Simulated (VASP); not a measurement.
# ScAlN2 (R-3m) in VASP: a series of runs

Runs on ScAlN2. Level: r2SCAN. Tasks: single point.

Everything below comes from runs of VASP 6.6.1. Logs are shortened: lines on timing, memory, paths and dates and some standing lists are left out, and cuts for length are marked.

**1. Starting point**

Symmetry: R-3m, No. 166, trigonal system. The conventional cell has a = 3.037 Å, b = 3.037 Å, c = 14.746 Å, α = 90.00°, β = 90.00°, γ = 120.00°. Around Sc (site symmetry -3m) lie 6 N at 2.20 Å. Around Al (site symmetry -3m) lie 6 N at 2.09 Å. Around N (site symmetry 3m) lie 3 Al at 2.09 Å and 3 Sc at 2.20 Å.

The cell was built by a generator and needn't be a form met in nature.

**2. Single point, r2SCAN**

Contents of POSCAR:

```
ScAlN2
1.0
    1.5184655389      0.8766864876      4.9153867985
   -1.5184655389      0.8766864876      4.9153867985
    0.0000000000     -1.7533729753      4.9153867985
Sc Al N
1 1 2
Direct
    1.0000000000      0.0000000000      0.0000000000
    0.5000000000      0.5000000000      0.5000000000
    0.2433103314      0.2433103314      0.2433103314
    0.7566896686      0.7566896686      0.7566896686
```

Contents of INCAR.step1:

```
PREC = Accurate
ENCUT = 520
ISMEAR = 0
SIGMA = 0.01
LREAL = False
LASPH = True
NELM = 100
NBANDS = 20
GGA = PE
ALGO = Normal
EDIFF = 1E-4
LWAVE = True
LCHARG = False
```

Contents of INCAR.step2:

```
PREC = Accurate
ENCUT = 520
EDIFF = 1E-7
ISMEAR = 0
SIGMA = 0.01
LREAL = False
LASPH = True
NELM = 100
ALGO = Normal
ISIF = 2
LWAVE = False
LCHARG = False
METAGGA = R2SCAN
LMIXTAU = True
NBANDS = 20
ISTART = 1
```

Contents of KPOINTS:

```
Automatic mesh
0
Gamma
  6 6 6
```

Potentials or basis: VASP PAW PBE potentials, release 64 (Sc_sv, Al, N).

Launch:

```bash
cat potpaw_PBE.64/Sc_sv/POTCAR potpaw_PBE.64/Al/POTCAR potpaw_PBE.64/N/POTCAR > POTCAR
cp INCAR.step1 INCAR
mpirun -np 1 vasp_std > vasp.out
cp INCAR.step2 INCAR
mpirun -np 1 vasp_std > vasp.out
```

OUTCAR:

```text
PREC = Accurate
   ENCUT = 520
   EDIFF = 1E-7
   ISMEAR = 0
   LREAL = False
   LASPH = True
   NELM = 100
   ISIF = 2
   METAGGA = R2SCAN
   ISTART = 1

 ion  position               nearest neighbor table
   1  0.000  0.000  0.000-   4 2.20   4 2.20   3 2.20   3 2.20   4 2.20   3 2.20   2 3.02   2 3.02
                             2 3.02   2 3.02   2 3.02   2 3.02
   2  0.500  0.500  0.500-   3 2.09   3 2.09   4 2.09   4 2.09   3 2.09   4 2.09   1 3.02   1 3.02
                             1 3.02   1 3.02   1 3.02   1 3.02
   3  0.243  0.243  0.243-   2 2.09   2 2.09   2 2.09   1 2.20   1 2.20   1 2.20
   4  0.757  0.757  0.757-   2 2.09   2 2.09   2 2.09   1 2.20   1 2.20   1 2.20

  LATTYP: Found a trigonal (rhomboedric) cell.
 ALAT       =     5.2187492917
 COS(alpha) =     0.8306804879

  Lattice vectors:

 A1 = (   1.5184655389,   0.8766864876,   4.9153867985)
 A2 = (  -1.5184655389,   0.8766864876,   4.9153867985)
 A3 = (   0.0000000000,  -1.7533729753,   4.9153867985)

Analysis of symmetry for initial positions (statically):
=====================================================================
 Subroutine PRICEL returns:
 Original cell was already a primitive cell.

 Routine SETGRP: Setting up the symmetry group for a
 trigonal (rhombohedral) supercell.

 Subroutine GETGRP returns: Found 12 space group operations
 (whereof 12 operations were pure point group operations)
 out of a pool of 12 trial point group operations.

The static configuration has the point symmetry D_3d.

Analysis of symmetry for dynamics (positions and initial velocities):
=====================================================================
 Subroutine PRICEL returns:
 Original cell was already a primitive cell.

 Routine SETGRP: Setting up the symmetry group for a
 trigonal (rhombohedral) supercell.

 Subroutine GETGRP returns: Found 12 space group operations
 (whereof 12 operations were pure point group operations)
 out of a pool of 12 trial point group operations.

The dynamic configuration has the point symmetry D_3d.

 Subroutine INISYM returns: Found 12 space group operations
 (whereof 12 operations are pure point group operations),
 and found     1 'primitive' translations

----------------------------------------------------------------------------------------

                                     Primitive cell

  volume of cell :      39.2607

  direct lattice vectors                    reciprocal lattice vectors
     1.518465539  0.876686488  4.915386799     0.329279781  0.190109770  0.067814263
    -1.518465539  0.876686488  4.915386799    -0.329279781  0.190109770  0.067814263
     0.000000000 -1.753372975  4.915386799     0.000000000 -0.380219540  0.067814263

  length of vectors
     5.218749292  5.218749292  5.218749292     0.386219721  0.386219721  0.386219721

  position of ions in fractional coordinates (direct lattice)
     0.000000000  0.000000000  0.000000000
     0.500000000  0.500000000  0.500000000
     0.243310331  0.243310331  0.243310331
     0.756689669  0.756689669  0.756689669

  ion indices of the primitive-cell ions
   primitive index   ion index
                 1           1
                 2           2
                 3           3
                 4           4

----------------------------------------------------------------------------------------

 KPOINTS: Automatic mesh

Automatic generation of k-mesh.
 Grid dimensions read from file:
 generate k-points for:    6    6    6

 Generating k-lattice:

  Cartesian coordinates                     Fractional coordinates (reciprocal lattice)
     0.054879963  0.031684962  0.011302377     0.166666667 -0.000000000  0.000000000
    -0.054879963  0.031684962  0.011302377    -0.000000000  0.166666667  0.000000000
     0.000000000 -0.063369923  0.011302377     0.000000000  0.000000000  0.166666667

  Length of vectors
     0.064369954  0.064369954  0.064369954

  Shift w.r.t. Gamma in fractional coordinates (k-lattice)
     0.000000000  0.000000000  0.000000000

 Subroutine IBZKPT returns following result:
 ===========================================

 Found     32 irreducible k-points:

 Following reciprocal coordinates:
            Coordinates               Weight
  0.000000  0.000000  0.000000      1.000000
  0.166667 -0.000000  0.000000      6.000000
  0.333333  0.000000 -0.000000      6.000000
  0.500000  0.000000  0.000000      3.000000
  0.166667  0.166667  0.000000      6.000000
  0.333333  0.166667  0.000000     12.000000
[... 16 lines left out ...]
  0.500000  0.500000  0.166667      6.000000
 -0.333333  0.500000  0.166667     12.000000
 [... further k-points ...]
   k-points           NKPTS =     32   k-points in BZ     NKDIM =     32   number of bands    NBANDS=     20
   number of dos      NEDOS =    301   number of ions     NIONS =      4
   total plane-waves  NPLWV =  64000
   dimension x,y,z NGX =    40 NGY =   40 NGZ =   40
   dimension x,y,z NGXF=    80 NGYF=   80 NGZF=   80
   ions per type =               1   1   2
   NGX,Y,Z   is equivalent  to a cutoff of  12.74, 12.74, 12.74 a.u.
   NGXF,Y,Z  is equivalent  to a cutoff of  25.48, 25.48, 25.48 a.u.
 SYSTEM =  unknown system
   PREC   = accura    normal or accurate (medium, high low for compatibility)
   ISTART =      1    job   : 0-new  1-cont  2-samecut
   ICHARG =      0    charge: 1-file 2-atom 10-const
   ISPIN  =      1    spin polarized calculation?
   LNONCOLLINEAR =      F non collinear calculations
   LSORBIT =      F    spin-orbit coupling
   LASPH  =      T    aspherical Exc in radial PAW
   ENCUT  =  520.0 eV  38.22 Ry    6.18 a.u.   9.70  9.70  9.70*2*pi/ulx,y,z
   NELM   =    100;   NELMIN=  2; NELMDL=  0     # of ELM steps
   EDIFF  = 0.1E-06   stopping-criterion for ELM
   LREAL  =      F    real-space projection
   EDIFFG = 0.1E-05   stopping-criterion for IOM
   NSW    =      0    number of steps for IOM
   IBRION =     -1    ionic relax: 0-MD 1-quasi-New 2-CG
   NFREE  =      0    steps in history (QN), initial steepest desc. (CG)
   ISIF   =      2    stress and relaxation
   ISYM   =      2    0-nonsym 1-usesym 2-fastsym
   POTIM  = 0.5000    time-step for ionic-motion
   TEBEG  =    0.0;   TEEND  =   0.0 temperature during run
   PSTRESS=    0.0 pullay stress
   NELECT =      24.0000    total number of electrons
   NUPDOWN=      -1.0000    fix difference up-down
   EMIN   =  10.00;   EMAX   =-10.00  energy-range for DOS
   EFERMI =   0.00;   METHOD = LEGACY
   ISMEAR =     0;   SIGMA  =   0.01  broadening in eV -4-tet -1-fermi 0-gaus
   EFERMI_NEDOS =   21; number of points for ismear=-14 and -15
   IALGO  =     38    algorithm
   IMIX   =      4    mixing-type and parameters
     AMIX     =   0.40;   BMIX     =  1.00
     AMIX_MAG =   1.60;   BMIX_MAG =  1.00
  volume/ion in A,a.u.               =       9.82        66.24
  Fermi-wavevector in a.u.,A,eV,Ry     =   1.389395  2.625577 26.264951  1.930419
  Thomas-Fermi vector in A             =   2.513430
   LORBIT       =      0    0 simple, 1 ext, 2 COOP (PROOUT), +10 PAW based schemes
   METAGGA = R2SCAN    functional components
   LHFCALC =     F    Hartree Fock is set to
   AEXX    =    0.0000 exact exchange contribution
   IVDW    =     0    specifies the selected vdW correction
   LEPSILON=     F    determine dielectric tensor
   LRPA    =     F    only Hartree local field effects (RPA)
 non-spin polarized calculation
 Gauss-broadening in eV      SIGMA  =   0.01
  energy-cutoff  :      520.00
  volume of cell :       39.26
 maximum number of plane-waves:      1075
   NGX = 19   NGY = 19   NGZ = 19

 number of electron      23.9999999 magnetization

 Free energy of the ion-electron system (eV)
  ---------------------------------------------------
  ext. energy  EPLUGINS =         0.00000000
  ---------------------------------------------------
  free energy    TOTEN  =       -43.37159529 eV

  energy without entropy =      -43.37159529  energy(sigma->0) =      -43.37159529

 E-fermi :   7.7991     XC(G=0): -12.7853

 val. band max:        7.5461951691   @ k =   0.0000   0.0000   0.0000
 cond. band min:       8.7186009198   @ k =   0.5000   0.5000   0.0000
 fundamental gap:      1.1724057507
 Fermi energy:         7.7991226826

 k-point     1 :       0.0000    0.0000    0.0000
  band No.  band energies     occupation
      1     -42.7285      2.00000
      2     -20.6051      2.00000
      3     -20.1134      2.00000
      4     -20.1134      2.00000
      5      -9.2033      2.00000
      6      -6.2950      2.00000
[... 12 lines left out ...]
     19      14.0230      0.00000
     20      19.7686      0.00000

 k-point     2 :       0.1667   -0.0000    0.0000
  band No.  band energies     occupation
      1     -42.7015      2.00000
      2     -20.5521      2.00000
      3     -20.3139      2.00000
      4     -20.1530      2.00000
      5      -8.7398      2.00000
      6      -6.3175      2.00000
[... 12 lines left out ...]
     19      15.9820      0.00000
     20      18.6468      0.00000

 k-point     3 :       0.3333    0.0000   -0.0000
  band No.  band energies     occupation
      1     -42.6471      2.00000
      2     -20.6963      2.00000
      3     -20.4411      2.00000
      4     -20.2312      2.00000
      5      -7.7163      2.00000
      6      -6.2574      2.00000
[... 12 lines left out ...]
     19      17.6145      0.00000
     20      18.5973      0.00000

 k-point     4 :       0.5000    0.0000    0.0000
  band No.  band energies     occupation
      1     -42.6197      2.00000
      2     -20.8770      2.00000
      3     -20.3858      2.00000
      4     -20.2698      2.00000
      5      -7.1876      2.00000
      6      -6.0837      2.00000
[... 12 lines left out ...]
     19      17.8028      0.00000
     20      18.5530      0.00000

 k-point     5 :       0.1667    0.1667    0.0000
  band No.  band energies     occupation
      1     -42.7015      2.00000
      2     -20.5536      2.00000
      3     -20.3137      2.00000
      4     -20.1531      2.00000
      5      -8.6900      2.00000
      6      -6.3976      2.00000
[... 12 lines left out ...]
     19      16.0443      0.00000
     20      18.4840      0.00000

 k-point     6 :       0.3333    0.1667    0.0000
  band No.  band energies     occupation
      1     -42.6608      2.00000
      2     -20.5639      2.00000
      3     -20.4736      2.00000
      4     -20.2505      2.00000
      5      -7.9075      2.00000
      6      -6.3884      2.00000
[... 12 lines left out ...]
     19      17.6784      0.00000
     20      18.0231      0.00000

 k-point     7 :       0.5000    0.1667    0.0000
  band No.  band energies     occupation
      1     -42.6197      2.00000
      2     -20.7777      2.00000
      3     -20.3949      2.00000
      4     -20.3700      2.00000
      5      -7.1145      2.00000
      6      -6.1643      2.00000
[... 12 lines left out ...]
     19      18.3360      0.00000
     20      18.8868      0.00000
[... 277 lines left out ...]
 k-point    20 :       0.5000    0.3333    0.1667
  band No.  band energies     occupation
      1     -42.6607      2.00000
      2     -20.5632      2.00000
      3     -20.4785      2.00000
      4     -20.2506      2.00000
      5      -7.7782      2.00000
      6      -6.5115      2.00000
[... 12 lines left out ...]
     19      17.2788      0.00000
     20      18.5783      0.00000

 k-point    21 :      -0.3333    0.3333    0.1667
  band No.  band energies     occupation
      1     -42.6197      2.00000
      2     -20.7773      2.00000
      3     -20.3966      2.00000
      4     -20.3702      2.00000
      5      -7.0978      2.00000
      6      -6.1522      2.00000
[... 12 lines left out ...]
     19      17.6380      0.00000
     20      19.0557      0.00000

 k-point    22 :      -0.1667    0.3333    0.1667
  band No.  band energies     occupation
      1     -42.6197      2.00000
      2     -20.7779      2.00000
      3     -20.3938      2.00000
      4     -20.3705      2.00000
      5      -6.8748      2.00000
      6      -6.4651      2.00000
[... 12 lines left out ...]
     19      17.1301      0.00000
     20      19.0668      0.00000

 k-point    23 :       0.5000    0.5000    0.1667
  band No.  band energies     occupation
      1     -42.6471      2.00000
      2     -20.6959      2.00000
      3     -20.4467      2.00000
      4     -20.2315      2.00000
      5      -7.4523      2.00000
      6      -6.5306      2.00000
[... 12 lines left out ...]
     19      16.3167      0.00000
     20      19.6276      0.00000

 k-point    24 :      -0.3333    0.5000    0.1667
  band No.  band energies     occupation
      1     -42.6197      2.00000
      2     -20.7772      2.00000
      3     -20.3969      2.00000
      4     -20.3705      2.00000
      5      -6.9934      2.00000
      6      -6.2729      2.00000
[... 12 lines left out ...]
     19      17.2555      0.00000
     20      19.4731      0.00000

 [... further k-points ...]

------------------------ aborting loop because EDIFF is reached ----------------------------------------

  FORCE on cell =-STRESS in cart. coord.  units (eV):
  Direction    XX          YY          ZZ          XY          YZ          ZX
  --------------------------------------------------------------------------------------
  -------------------------------------------------------------------------------------
  Total        0.2212004      0.2212004      0.2472243      0.0000000     -0.0000000      0.0000000
  in kB        9.0268923      9.0268923     10.0888946      0.0000000     -0.0000000      0.0000000
  external PRESSURE =       9.3808931 kB  Pullay stress =       0.0000000 kB

 VOLUME and BASIS-vectors are now :
 -----------------------------------------------------------------------------
  energy-cutoff  :      520.00
  volume of cell :       39.26
      direct lattice vectors                 reciprocal lattice vectors
     1.518465539  0.876686488  4.915386799     0.329279781  0.190109770  0.067814263
    -1.518465539  0.876686488  4.915386799    -0.329279781  0.190109770  0.067814263
     0.000000000 -1.753372975  4.915386799     0.000000000 -0.380219540  0.067814263

 POSITION                                       TOTAL-FORCE (eV/Angst)
 -----------------------------------------------------------------------------------
      0.00000      0.00000      0.00000         0.000000      0.000000     -0.000000
      0.00000     -0.00000      7.37308         0.000000      0.000000     -0.000000
      0.00000     -0.00000      3.58789         0.000000      0.000000     -0.125492
      0.00000     -0.00000     11.15827         0.000000     -0.000000      0.125492
 -----------------------------------------------------------------------------------
    total drift:                                0.000000      0.000000      0.000000

  FREE ENERGIE OF THE ION-ELECTRON SYSTEM (eV)
  ---------------------------------------------------
  free  energy   TOTEN  =       -43.3715952946 eV

  energy  without entropy=      -43.3715952946  energy(sigma->0) =      -43.37159529
```

Wall time 4.1 min (1 thread of Intel Xeon Platinum 8488C (Sapphire Rapids), shared host); peak memory 0.27 GiB.

What came out:

| Item | Value |
| --- | --- |
| Free energy | -43.3716 eV |
| Pressure | 0.9 GPa |
| Largest force | 0.125 eV/Å |
| Band gap on the k mesh | 1.17 eV, indirect (least direct gap 3.07 eV) |

Forces on the atoms (eV/Å):
```
Sc   0.000  0.000  0.000
Al   0.000  0.000  0.000
N    0.000  0.000 -0.125
N    0.000  0.000  0.125
```

Stress tensor (GPa, compression positive):
```
0.90 0.00 0.00
0.00 0.90 0.00
0.00 0.00 1.01
```

Caveat: the PAW data sets were made with another functional, which shifts forces and pressure a little. r2SCAN opens gaps a little over a GGA but as a rule still falls short of measured ones.

**3. Single point, r2SCAN**

POSCAR is that of step 2.

Contents of INCAR.step1:

```
SYSTEM = ScAlN2
  PREC = Accurate
  ENCUT = 520
  ISMEAR = 0
  SIGMA = 0.01
  LREAL = .False.
  LASPH = .True.
  NELM = 100
  NBANDS = 20
  GGA = PE
  ALGO = Normal
  EDIFF = 1E-4
  LWAVE = .True.
  LCHARG = .False.
```

Contents of INCAR.step2:

```
SYSTEM = ScAlN2
  PREC = Accurate
  ENCUT = 520
  EDIFF = 1E-6
  ISMEAR = 0
  SIGMA = 0.01
  LREAL = .False.
  LASPH = .True.
  NELM = 100
  ALGO = Normal
  ISIF = 2
  LWAVE = .False.
  LCHARG = .False.
  METAGGA = R2SCAN
  LMIXTAU = .True.
  NBANDS = 20
  ISTART = 1
```

Contents of KPOINTS:

```
Automatic mesh
0
Gamma
  6 6 6
  0 0 0
```

Potentials or basis: VASP PAW PBE potentials, release 64 (Sc_sv, Al, N).

Launch:

```bash
cat potpaw_PBE.64/Sc_sv/POTCAR potpaw_PBE.64/Al/POTCAR potpaw_PBE.64/N/POTCAR > POTCAR
cp INCAR.step1 INCAR
mpirun -np 1 vasp_std > vasp.out
cp INCAR.step2 INCAR
mpirun -np 1 vasp_std > vasp.out
```

It took 3.4 min on 1 thread of Intel Xeon Platinum 8488C (Sapphire Rapids), shared host; peak memory 0.26 GiB.

It converged, with:

```yaml
Free_energy: -43.3716 eV
Pressure: 0.9 GPa
Largest_force: 0.125 eV/Å
Band_gap_on_the_k_mesh: 1.17 eV, indirect (least direct gap 3.07 eV)
```

Forces in eV/Å, atoms in the order of the input:
```
Sc   0.000  0.000  0.000
Al   0.000  0.000  0.000
N    0.000  0.000 -0.125
N    0.000  0.000  0.125
```

Stress tensor (GPa, compression positive):
```
0.91 0.00 0.00
0.00 0.91 0.00
0.00 0.00 1.01
```

Levels at points of the mesh, in eV from the valence-band top:
```tsv
k point	band 8	band 9	band 10	band 11	band 12	band 13	band 14	band 15	band 16	band 17
(0.00, 0.00, 0.00)	-2.40	-2.40	-0.35	-0.35	0.00	3.50	3.66	3.66	5.81	5.95
(0.50, 0.00, 0.00)	-5.82	-4.07	-3.26	-1.85	-1.13	2.52	5.77	5.96	6.26	7.10
(0.50, 0.50, 0.00)	-5.28	-2.34	-2.33	-2.32	-1.90	1.17	5.48	5.77	7.00	7.34
(0.50, 0.50, 0.50)	-3.20	-1.98	-1.98	-0.97	-0.97	3.45	3.84	3.84	5.91	5.91
```

Caveat: the PAW data sets were made with another functional, which shifts forces and pressure a little. r2SCAN opens gaps a little over a GGA but as a rule still falls short of measured ones.
